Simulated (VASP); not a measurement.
Crystal: Hf2O3.

```
CELL_PARAMETERS angstrom
5.11800 0.00000 0.00000
0.00000 5.18570 0.00000
-0.85866 0.00000 5.21387
ATOMIC_POSITIONS crystal
Hf 0.27550 0.03970 0.20800
Hf 0.72450 0.53970 0.29200
Hf 0.72450 0.96030 0.79200
Hf 0.27550 0.46030 0.70800
O 0.44870 0.75810 0.48010
O 0.55130 0.25810 0.01990
O 0.55130 0.24190 0.51990
O 0.44870 0.74190 0.98010
O 0.92580 0.83160 0.15330
O 0.92580 0.66840 0.65330
```

The cell was built by a generator and needn't be a form met in nature.

```yaml
Program: VASP 6.6.1
Task: relaxation of cell and atoms
Functional: PBE
Potentials_or_basis: VASP PAW PBE potentials, release 64 (Hf_pv, O)
Cutoff: 600 eV
k_mesh: 4 × 4 × 4
Occupations: gaussian, width 0.05 eV
Spin: no spin polarisation
```

At the start: pressure -4.6 GPa; volume 13.84 Å³/atom.

Where does the relaxation end?

Over 22 steps the energy falls by 28.0 meV/atom and the volume is 13.30 Å³/atom (-3.9 %); space group Pc (No. 7, to 0.05 Å).

The path:
```csv
step,energy change (eV),largest force (eV/Å),pressure (GPa),volume (Å³)
1,0.0000,1.0291,-4.65,138.38
2,-0.0703,0.7459,7.14,130.48
3,-0.1387,0.4660,1.89,133.64
4,-0.1962,0.4012,-0.44,134.59
5,-0.1963,0.4145,-0.52,134.63
6,-0.2350,0.2466,-0.46,134.28
7,-0.2485,0.3187,-0.36,133.91
8,-0.2649,0.3246,0.46,133.02
9,-0.2651,0.2730,0.36,133.12
10,-0.2757,0.1138,-0.17,133.25
11,-0.2758,0.1202,-0.23,133.26
12,-0.2787,0.0912,0.25,132.89
13,-0.2787,0.0968,0.28,132.87
14,-0.2791,0.0865,-0.31,133.16
15,-0.2796,0.0456,-0.07,133.04
16,-0.2800,0.0245,-0.01,133.00
17,-0.2800,0.0335,0.01,132.99
18,-0.2802,0.0184,-0.01,132.99
19,-0.2802,0.0185,-0.01,132.99
20,-0.2802,0.0203,-0.02,132.98
21,-0.2802,0.0147,-0.01,132.98
22,-0.2802,0.0092,0.02,132.96
```

Final structure:
```xyz
10
Lattice="5.0016 0.0000 0.1759 0.0000 5.1929 0.0000 -0.6589 0.0000 5.0960" Properties=species:S:1:pos:R:3 pbc="T T T"
Hf    1.2159    0.2058    1.2116
Hf    3.4541    2.7692    1.5426
Hf    3.1247    5.0201    4.0906
Hf    0.8865    2.3906    3.7596
O     1.9537    3.9432    2.5630
O     2.7112    1.2983    0.1752
O     2.3817    1.2981    2.7232
O     1.6242    3.8461    5.1110
O     4.5389    4.4164    0.8994
O     4.2094    3.3729    3.4474
```

The PBE cell relaxation behind this (10 atoms in its input) took 34 min on one MPI rank of Intel Xeon Platinum 8488C (Sapphire Rapids). Command: `mpirun -np 1 vasp_std > vasp.out`. The host was shared with other jobs, which can slow a run.
